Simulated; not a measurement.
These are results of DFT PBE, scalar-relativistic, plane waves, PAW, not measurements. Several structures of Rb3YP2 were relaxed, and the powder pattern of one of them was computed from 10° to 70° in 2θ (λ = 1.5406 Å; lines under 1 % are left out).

Cu Kα1 powder pattern (kinematic, no thermal factors).
| 2θ (°) | relative intensity |
| --- | --- |
| 10.94 | 8 |
| 16.44 | 10 |
| 21.98 | 25 |
| 23.11 | 4 |
| 23.77 | 34 |
| 25.64 | 100 |
| 27.58 | 3 |
| 28.50 | 42 |
| 32.11 | 50 |
| 33.24 | 2 |
| 36.28 | 2 |
| 38.99 | 5 |
| 40.60 | 43 |
| 40.88 | 34 |
| 41.00 | 5 |
| 42.18 | 1 |
| 44.09 | 5 |
| 45.81 | 6 |
| 46.65 | 21 |
| 47.59 | 5 |
| 48.64 | 17 |
| 49.79 | 4 |
| 50.35 | 8 |
| 51.03 | 16 |
| 52.68 | 12 |
| 53.45 | 2 |
| 56.94 | 3 |
| 57.55 | 9 |
| 58.98 | 11 |
| 62.27 | 4 |
| 62.85 | 2 |
| 64.30 | 4 |
| 65.17 | 14 |
| 66.59 | 7 |
| 66.98 | 2 |
| 67.17 | 7 |
| 68.30 | 3 |
| 68.56 | 11 |

Question: Which structure gives it?
A.

```cif
data_structure
_symmetry_space_group_name_H-M 'P-3m1'
_symmetry_Int_Tables_number 164
_cell_length_a 4.4401
_cell_length_b 4.4401
_cell_length_c 16.1587
_cell_angle_alpha 90.000
_cell_angle_beta 90.000
_cell_angle_gamma 120.000
_cell_volume 275.88
loop_
_atom_site_label
_atom_site_type_symbol
_atom_site_symmetry_multiplicity
_atom_site_Wyckoff_symbol
_atom_site_fract_x
_atom_site_fract_y
_atom_site_fract_z
_atom_site_occupancy
Rb1 Rb 1 b 0.00000 0.00000 0.50000 1
Rb2 Rb 2 d 0.33333 0.66667 0.78947 1
Y1 Y 1 a 0.00000 0.00000 0.00000 1
P1 P 2 d 0.33333 0.66667 0.08108 1
```

B.

```cif
data_structure
_symmetry_space_group_name_H-M 'P3m1'
_symmetry_Int_Tables_number 156
_cell_length_a 4.3647
_cell_length_b 4.3647
_cell_length_c 16.6403
_cell_angle_alpha 90.000
_cell_angle_beta 90.000
_cell_angle_gamma 120.000
_cell_volume 274.54
loop_
_atom_site_label
_atom_site_type_symbol
_atom_site_symmetry_multiplicity
_atom_site_Wyckoff_symbol
_atom_site_fract_x
_atom_site_fract_y
_atom_site_fract_z
_atom_site_occupancy
Rb1 Rb 1 c 0.66667 0.33333 0.87770 1
Rb2 Rb 1 c 0.66667 0.33333 0.58668 1
Rb3 Rb 1 b 0.33333 0.66667 0.15518 1
Y1 Y 1 b 0.33333 0.66667 0.37771 1
P1 P 1 c 0.66667 0.33333 0.29342 1
P2 P 1 a 0.00000 0.00000 0.45931 1
```

C.

```cif
data_structure
_symmetry_space_group_name_H-M 'Ibam'
_symmetry_Int_Tables_number 72
_cell_length_a 7.8014
_cell_length_b 15.3616
_cell_length_c 7.4682
_cell_angle_alpha 90.000
_cell_angle_beta 90.000
_cell_angle_gamma 90.000
_cell_volume 895.00
loop_
_atom_site_label
_atom_site_type_symbol
_atom_site_symmetry_multiplicity
_atom_site_Wyckoff_symbol
_atom_site_fract_x
_atom_site_fract_y
_atom_site_fract_z
_atom_site_occupancy
Rb1 Rb 4 b 0.50000 0.00000 0.75000 1
Rb2 Rb 8 g 0.50000 0.76049 0.75000 1
Y1 Y 4 a 0.00000 0.00000 0.75000 1
P1 P 8 j 0.81644 0.90095 0.00000 1
```

Answer: A. Its strongest line, at 2θ = 25.64°, has d = λ/(2 sin θ) = 3.472 Å and is the (1 0 2) reflection of the conventional P-3m1 cell with a = 4.440 Å, c = 16.159 Å. The others have their strongest lines at 28.6° (B); 33.2° (C).

The cells needn't be stable.
